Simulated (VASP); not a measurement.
# GaAs in VASP: notebook

The runs below take GaAs through single point, with PBE.

All numbers are computed with VASP 6.6.1; they aren't measurements. Logs are shortened: lines on timing, memory, paths and dates and some standing lists are left out, and cuts for length are marked.

## Step 1: The cell of the first run

The cell holds a sheet with vacuum, 2 atoms: a = 4.044 Å, b = 4.044 Å, c = 25.063 Å, α = 90.00°, β = 90.00°, γ = 120.00°.

The cell was built by a generator and needn't be a form met in nature.

## Step 2: Single point, PBE (species swapped into a sheet of the buckled-honeycomb type)

Input file INCAR:

```
SYSTEM = GaAs
ALGO     = Normal         ! electronic algorithm
DIPOL    = 0.5 0.5 0.299
EDIFF    = 1E-6           ! SCF threshold, eV
ENCUT    = 520            ! plane-wave cutoff, eV
GGA      = PE             ! functional
IDIPOL   = 3            
ISIF     = 2              ! what is computed and relaxed
ISMEAR   = 0              ! smearing method
LASPH    = .True.         ! aspherical terms in the spheres
LCHARG   = .False.        ! write CHGCAR
LDIPOL   = .True.       
LREAL    = .False.        ! projectors in reciprocal space
LWAVE    = .False.        ! write WAVECAR
NBANDS   = 16             ! bands
NELM     = 100            ! most SCF steps
PREC     = Accurate       ! precision mode
SIGMA    = 0.02           ! smearing width, eV
```

Input file KPOINTS:

```
k-points
0
Gamma
  12 12 1
  0 0 0
```

Input file POSCAR:

```
GaAs
1.0
    4.0443254436      0.0000000028      0.0000000000
   -2.0221627242      3.5024885739      0.0000000000
    0.0000000000      0.0000000000     25.0628818000
Ga As
1 1
Direct
    0.3333333333      0.6666666667      0.2877081879
    0.6666666667      0.3333333333      0.3107864354
```

Potentials or basis: VASP PAW PBE potentials, release 64 (Ga_d, As).

On the command line:

```console
> cat potpaw_PBE.64/Ga_d/POTCAR potpaw_PBE.64/As/POTCAR > POTCAR
> mpirun -np 1 vasp_std > vasp.out
```

OUTCAR:

```text
SYSTEM = GaAs
   EDIFF = 1E-6
   ENCUT = 520
   GGA = PE
   ISIF = 2
   ISMEAR = 0
   LASPH = .True.
   LREAL = .False.
   NELM = 100
   PREC = Accurate

 ion  position               nearest neighbor table
   1  0.333  0.667  0.288-   2 2.41   2 2.41   2 2.41
   2  0.667  0.333  0.311-   1 2.41   1 2.41   1 2.41

  LATTYP: Found a hexagonal cell.
 ALAT       =     4.0443254436
 C/A-ratio  =     6.1970487167

  Lattice vectors:

 A1 = (   4.0443254436,   0.0000000028,   0.0000000000)
 A2 = (  -2.0221627242,   3.5024885739,   0.0000000000)
 A3 = (   0.0000000000,   0.0000000000,  25.0628818000)

Analysis of symmetry for initial positions (statically):
=====================================================================
 Subroutine PRICEL returns:
 Original cell was already a primitive cell.

 Routine SETGRP: Setting up the symmetry group for a
 hexagonal supercell.

 Subroutine GETGRP returns: Found  6 space group operations
 (whereof  6 operations were pure point group operations)
 out of a pool of 24 trial point group operations.

The static configuration has the point symmetry C_3v.

Analysis of symmetry for dynamics (positions and initial velocities):
=====================================================================
 Subroutine PRICEL returns:
 Original cell was already a primitive cell.

 Routine SETGRP: Setting up the symmetry group for a
 hexagonal supercell.

 Subroutine GETGRP returns: Found  6 space group operations
 (whereof  6 operations were pure point group operations)
 out of a pool of 24 trial point group operations.

The dynamic configuration has the point symmetry C_3v.

 Subroutine INISYM returns: Found  6 space group operations
 (whereof  6 operations are pure point group operations),
 and found     1 'primitive' translations

----------------------------------------------------------------------------------------

                                     Primitive cell

  volume of cell :     355.0208

  direct lattice vectors                    reciprocal lattice vectors
     4.044325444  0.000000003  0.000000000     0.247260022  0.142755641  0.000000000
    -2.022162724  3.502488574  0.000000000    -0.000000000  0.285511281  0.000000000
     0.000000000  0.000000000 25.062881800     0.000000000  0.000000000  0.039899642

  length of vectors
     4.044325444  4.044325444 25.062881800     0.285511281  0.285511281  0.039899642

  position of ions in fractional coordinates (direct lattice)
     0.333333333  0.666666667  0.287708188
     0.666666667  0.333333333  0.310786435

  ion indices of the primitive-cell ions
   primitive index   ion index
                 1           1
                 2           2

----------------------------------------------------------------------------------------

 KPOINTS: k-points

Automatic generation of k-mesh.
 Grid dimensions read from file:
 generate k-points for:   12   12    1

 Generating k-lattice:

  Cartesian coordinates                     Fractional coordinates (reciprocal lattice)
     0.020605002  0.011896303  0.000000000     0.083333333  0.000000000  0.000000000
    -0.000000000  0.023792607  0.000000000     0.000000000  0.083333333  0.000000000
     0.000000000  0.000000000  0.039899642     0.000000000  0.000000000  1.000000000

  Length of vectors
     0.023792607  0.023792607  0.039899642

  Shift w.r.t. Gamma in fractional coordinates (k-lattice)
     0.000000000  0.000000000  0.000000000

 Subroutine IBZKPT returns following result:
 ===========================================

 Found     19 irreducible k-points:

 Following reciprocal coordinates:
            Coordinates               Weight
  0.000000  0.000000  0.000000      1.000000
  0.083333 -0.000000  0.000000      6.000000
  0.166667  0.000000  0.000000      6.000000
  0.250000  0.000000  0.000000      6.000000
  0.333333 -0.000000  0.000000      6.000000
  0.416667 -0.000000  0.000000      6.000000
[... 11 lines left out ...]
  0.333333  0.250000  0.000000     12.000000
  0.333333  0.333333  0.000000      2.000000
   k-points           NKPTS =     19   k-points in BZ     NKDIM =     19   number of bands    NBANDS=     16
   number of dos      NEDOS =    301   number of ions     NIONS =      2
   total plane-waves  NPLWV = 172800
   dimension x,y,z NGX =    30 NGY =   30 NGZ =  192
   dimension x,y,z NGXF=    60 NGYF=   60 NGZF=  384
   ions per type =               1   1
   NGX,Y,Z   is equivalent  to a cutoff of  12.33, 12.33, 12.74 a.u.
   NGXF,Y,Z  is equivalent  to a cutoff of  24.66, 24.66, 25.47 a.u.
 SYSTEM =  GaAs
   PREC   = accura    normal or accurate (medium, high low for compatibility)
   ISTART =      0    job   : 0-new  1-cont  2-samecut
   ICHARG =      2    charge: 1-file 2-atom 10-const
   ISPIN  =      1    spin polarized calculation?
   LNONCOLLINEAR =      F non collinear calculations
   LSORBIT =      F    spin-orbit coupling
   LASPH  =      T    aspherical Exc in radial PAW
   ENCUT  =  520.0 eV  38.22 Ry    6.18 a.u.   7.52  7.52 46.60*2*pi/ulx,y,z
   NELM   =    100;   NELMIN=  2; NELMDL= -5     # of ELM steps
   EDIFF  = 0.1E-05   stopping-criterion for ELM
   LREAL  =      F    real-space projection
   EDIFFG = 0.1E-04   stopping-criterion for IOM
   NSW    =      0    number of steps for IOM
   IBRION =     -1    ionic relax: 0-MD 1-quasi-New 2-CG
   NFREE  =      0    steps in history (QN), initial steepest desc. (CG)
   ISIF   =      2    stress and relaxation
   ISYM   =      2    0-nonsym 1-usesym 2-fastsym
   POTIM  = 0.5000    time-step for ionic-motion
   TEBEG  =    0.0;   TEEND  =   0.0 temperature during run
   PSTRESS=    0.0 pullay stress
   NELECT =      18.0000    total number of electrons
   NUPDOWN=      -1.0000    fix difference up-down
   EMIN   =  10.00;   EMAX   =-10.00  energy-range for DOS
   EFERMI =   0.00;   METHOD = LEGACY
   ISMEAR =     0;   SIGMA  =   0.02  broadening in eV -4-tet -1-fermi 0-gaus
   EFERMI_NEDOS =   21; number of points for ismear=-14 and -15
   IALGO  =     38    algorithm
   IMIX   =      4    mixing-type and parameters
     AMIX     =   0.40;   BMIX     =  1.00
     AMIX_MAG =   1.60;   BMIX_MAG =  1.00
  volume/ion in A,a.u.               =     177.51      1197.90
  Fermi-wavevector in a.u.,A,eV,Ry     =   0.605919  1.145020  4.995209  0.367138
  Thomas-Fermi vector in A             =   1.659820
   LORBIT       =      0    0 simple, 1 ext, 2 COOP (PROOUT), +10 PAW based schemes
   GGA     = PE    functional components
   LHFCALC =     F    Hartree Fock is set to
   AEXX    =    0.0000 exact exchange contribution
   IVDW    =     0    specifies the selected vdW correction
   LEPSILON=     F    determine dielectric tensor
   LRPA    =     F    only Hartree local field effects (RPA)
 non-spin polarized calculation
 Gauss-broadening in eV      SIGMA  =   0.02
  energy-cutoff  :      520.00
  volume of cell :      355.02
 maximum number of plane-waves:      9621
   NGX = 15   NGY = 15   NGZ = 93

 dipolmoment           0.000000      0.000000     -0.000001 electrons x Angstroem

 number of electron      18.0000002 magnetization

 dipolmoment           0.000000      0.000000      0.059400 electrons x Angstroem

 Free energy of the ion-electron system (eV)
  ---------------------------------------------------
  ext. energy  EPLUGINS =         0.00000000
  ---------------------------------------------------
  free energy    TOTEN  =        -7.46758139 eV

  energy without entropy =       -7.46758139  energy(sigma->0) =       -7.46758139

 E-fermi :  -3.9552     XC(G=0):  -1.7671

 val. band max:       -4.0892525867   @ k =   0.3333   0.3333   0.0000
 cond. band min:      -2.9914287781   @ k =   0.0000   0.0000   0.0000
 fundamental gap:      1.0978238086
 Fermi energy:        -3.9552081954

 k-point     1 :       0.0000    0.0000    0.0000
  band No.  band energies     occupation
      1     -18.5728      2.00000
      2     -18.4740      2.00000
      3     -18.4740      2.00000
      4     -18.4139      2.00000
      5     -18.4139      2.00000
      6     -15.1888      2.00000
[... 8 lines left out ...]
     15       1.0958      0.00000
     16       1.5685      0.00000

 k-point     2 :       0.0833   -0.0000    0.0000
  band No.  band energies     occupation
      1     -18.5706      2.00000
      2     -18.4760      2.00000
      3     -18.4735      2.00000
      4     -18.4150      2.00000
      5     -18.4121      2.00000
      6     -15.1243      2.00000
[... 8 lines left out ...]
     15       1.1845      0.00000
     16       1.6154      0.00000

 k-point     3 :       0.1667    0.0000    0.0000
  band No.  band energies     occupation
      1     -18.5649      2.00000
      2     -18.4815      2.00000
      3     -18.4723      2.00000
      4     -18.4178      2.00000
      5     -18.4070      2.00000
      6     -14.9354      2.00000
[... 8 lines left out ...]
     15       1.7386      0.00000
     16       1.8884      0.00000

 k-point     4 :       0.2500    0.0000    0.0000
  band No.  band energies     occupation
      1     -18.5582      2.00000
      2     -18.4881      2.00000
      3     -18.4712      2.00000
      4     -18.4214      2.00000
      5     -18.3994      2.00000
      6     -14.6384      2.00000
[... 8 lines left out ...]
     15       2.3472      0.00000
     16       2.6094      0.00000

 k-point     5 :       0.3333   -0.0000    0.0000
  band No.  band energies     occupation
      1     -18.5534      2.00000
      2     -18.4933      2.00000
      3     -18.4706      2.00000
      4     -18.4250      2.00000
      5     -18.3914      2.00000
      6     -14.2739      2.00000
[... 8 lines left out ...]
     15       3.1287      0.00000
     16       3.2139      0.00000

 k-point     6 :       0.4167   -0.0000    0.0000
  band No.  band energies     occupation
      1     -18.5513      2.00000
      2     -18.4958      2.00000
      3     -18.4703      2.00000
      4     -18.4274      2.00000
      5     -18.3853      2.00000
      6     -13.9339      2.00000
[... 8 lines left out ...]
     15       3.5340      0.00000
     16       3.9801      0.00000
[... 172 lines left out ...]
 k-point    16 :       0.4167    0.1667    0.0000
  band No.  band energies     occupation
      1     -18.5444      2.00000
      2     -18.4991      2.00000
      3     -18.4722      2.00000
      4     -18.4271      2.00000
      5     -18.3853      2.00000
      6     -13.6719      2.00000
[... 8 lines left out ...]
     15       4.0687      0.00000
     16       4.1444      0.00000

 k-point    17 :       0.2500    0.2500    0.0000
  band No.  band energies     occupation
      1     -18.5433      2.00000
      2     -18.4992      2.00000
      3     -18.4727      2.00000
      4     -18.4258      2.00000
      5     -18.3882      2.00000
      6     -13.8178      2.00000
[... 8 lines left out ...]
     15       3.1634      0.00000
     16       3.4464      0.00000

 k-point    18 :       0.3333    0.2500    0.0000
  band No.  band energies     occupation
      1     -18.5400      2.00000
      2     -18.5012      2.00000
      3     -18.4733      2.00000
      4     -18.4263      2.00000
      5     -18.3869      2.00000
      6     -13.6047      2.00000
[... 8 lines left out ...]
     15       3.8536      0.00000
     16       4.0152      0.00000

 k-point    19 :       0.3333    0.3333    0.0000
  band No.  band energies     occupation
      1     -18.5375      2.00000
      2     -18.5026      2.00000
      3     -18.4738      2.00000
      4     -18.4262      2.00000
      5     -18.3871      2.00000
      6     -13.5233      2.00000
[... 8 lines left out ...]
     15       3.8239      0.00000
     16       3.8753      0.00000

------------------------ aborting loop because EDIFF is reached ----------------------------------------

 vacuum level on the upper side and lower side of the slab       (xc-potential included)         0.365        -0.378

  FORCE on cell =-STRESS in cart. coord.  units (eV):
  Direction    XX          YY          ZZ          XY          YZ          ZX
  --------------------------------------------------------------------------------------
  -------------------------------------------------------------------------------------
  Total        0.0592271      0.0592271      0.0069379      0.0000000     -0.0000000     -0.0000000
  in kB        0.2672865      0.2672865      0.0313103      0.0000000     -0.0000000     -0.0000000
  external PRESSURE =       0.1886277 kB  Pullay stress =       0.0000000 kB

 VOLUME and BASIS-vectors are now :
 -----------------------------------------------------------------------------
  energy-cutoff  :      520.00
  volume of cell :      355.02
      direct lattice vectors                 reciprocal lattice vectors
     4.044325444  0.000000003  0.000000000     0.247260022  0.142755641  0.000000000
    -2.022162724  3.502488574  0.000000000    -0.000000000  0.285511281  0.000000000
     0.000000000  0.000000000 25.062881800     0.000000000  0.000000000  0.039899642

 POSITION                                       TOTAL-FORCE (eV/Angst)
 -----------------------------------------------------------------------------------
     -0.00000      2.33499      7.21080         0.000000      0.000000     -0.013188
      2.02216      1.16750      7.78920        -0.000000     -0.000000      0.013188
 -----------------------------------------------------------------------------------
    total drift:                                0.000002     -0.000001      0.000382

  FREE ENERGIE OF THE ION-ELECTRON SYSTEM (eV)
  ---------------------------------------------------
  free  energy   TOTEN  =        -7.4675813859 eV

  energy  without entropy=       -7.4675813859  energy(sigma->0) =       -7.46758139

 vacuum level on the upper side and lower side of the slab         1.466         0.707
```

It took 1.9 min on 1 thread of Intel Xeon 6975P-C (Granite Rapids), shared host; peak memory 0.45 GiB.

Results:

* Free energy: -7.4676 eV
* Largest force: 0.013 eV/Å
* Band gap on the k mesh: 1.10 eV, indirect (least direct gap 1.23 eV)

Forces on the atoms (eV/Å):
```
Ga   0.000  0.000 -0.013
As   0.000  0.000  0.013
```

## Step 3: Single point, PBE (species swapped into a sheet of the buckled-honeycomb type)

Input file INCAR:

```
ALGO = Fast
DIPOL = 0.5 0.5 0.299
EDIFF = 1E-6
ENCUT = 520
GGA = PE
IDIPOL = 3
ISIF = 2
ISMEAR = 0
LASPH = T
LCHARG = T
LDIPOL = T
LELF = T
LREAL = F
LVACPOTAV = T
LVHAR = T
LWAVE = F
NBANDS = 16
NELM = 100
PREC = Accurate
SIGMA = 0.02
```

Input file KPOINTS:

```
k-points
0
Gamma
  12 12 1
```

Input file POSCAR:

```
GaAs
1.0
    4.0414340299      0.0000000028      0.0000000000
   -2.0207170174      3.4999845362      0.0000000000
    0.0000000000      0.0000000000     25.0628818000
Ga As
1 1
Direct
    0.3333333333      0.6666666667      0.2876960777
    0.6666666667      0.3333333333      0.3107985456
```

Potentials or basis: VASP PAW PBE potentials, release 64 (Ga_d, As).

On the command line:

```console
> cat potpaw_PBE.64/Ga_d/POTCAR potpaw_PBE.64/As/POTCAR > POTCAR
> mpirun -np 1 vasp_std > vasp.out
```

Run time: 2.2 min. Hardware: 1 thread of Intel Xeon 6975P-C (Granite Rapids), shared host; peak memory 0.46 GiB.

The run converged. Its results:

```
Free energy                            : -7.4675 eV
Largest force                          : 0.016 eV/Å
Band gap on the k mesh                 : 1.11 eV, indirect (least direct gap 1.25 eV)
Ionisation potential of the upper face : 5.56 eV
```

Forces in eV/Å, atoms in the order of the input:
```
Ga   0.000  0.000 -0.016
As   0.000  0.000  0.016
```

Levels at points of the mesh, in eV from the valence-band top:
| k point | band 6 | band 7 | band 8 | band 9 | band 10 | band 11 | band 12 | band 13 |
| --- | --- | --- | --- | --- | --- | --- | --- | --- |
| (0.00, 0.00, 0.00) | -11.11 | -2.48 | -0.13 | -0.13 | 1.11 | 3.41 | 4.89 | 5.01 |
| (0.50, 0.00, 0.00) | -9.70 | -5.90 | -1.53 | -0.50 | 1.75 | 2.68 | 6.35 | 7.14 |
